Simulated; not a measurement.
## CoGe: relaxed-ion elastic tensor

All numbers below come from an electronic-structure code, DFT PBE, scalar-relativistic, plane waves, PAW. Cutoff 420 eV, 18×18×18 k-points (Γ-centred), Gaussian smearing of 0.20 eV. Collinear spin, site moments 0.8, 0.0 μB.

Equilibrium structure at this level:
```xyz
2
Lattice="2.9271 0.0000 0.0000 0.0000 2.9271 0.0000 0.0000 0.0000 2.9271" Properties=species:S:1:pos:R:3 pbc="T T T"
Co    0.0000    0.0000    0.0000
Ge    1.4636    1.4636    1.4636
```

The cell was found from a structure generator's guess, not taken from experiment. In a metal, frequencies and elastic constants depend on the k mesh and the smearing, soft modes and shear constants most.

(1) Give the relaxed-ion elastic constants (GPa, Voigt order xx yy zz yz xz xy, on the Cartesian axes of the cell above).

(2) Is the crystal stable against homogeneous strain?

(3) And the moduli of a polycrystal (Hill averages)?

Results:

(1)
C11 = 207.4, C12 = 124.7, C13 = 124.7, C22 = 207.4, C23 = 124.7, C33 = 207.4, C44 = 28.6, C55 = 28.6, C66 = 28.6 GPa; the others vanish.

(2) Yes: the least eigenvalue of the tensor is 28.6 GPa.

(3) B = 152 GPa, G = 33 GPa, E = 93 GPa, ν = 0.40.

Cost: the PBE elastic-constant run behind this (2 atoms in its input) took 2.2 min (wall time) on one thread of AMD EPYC 9R45 (Zen 5), with a peak memory of 1.1 GiB. The command was `dft run input.yaml --threads 1 --pin off --max-ram 2560MiB --backend cpu --events-out ev --progress --plain --runs-dir out`. The host was shared, so the time is rough. The program was a development build.
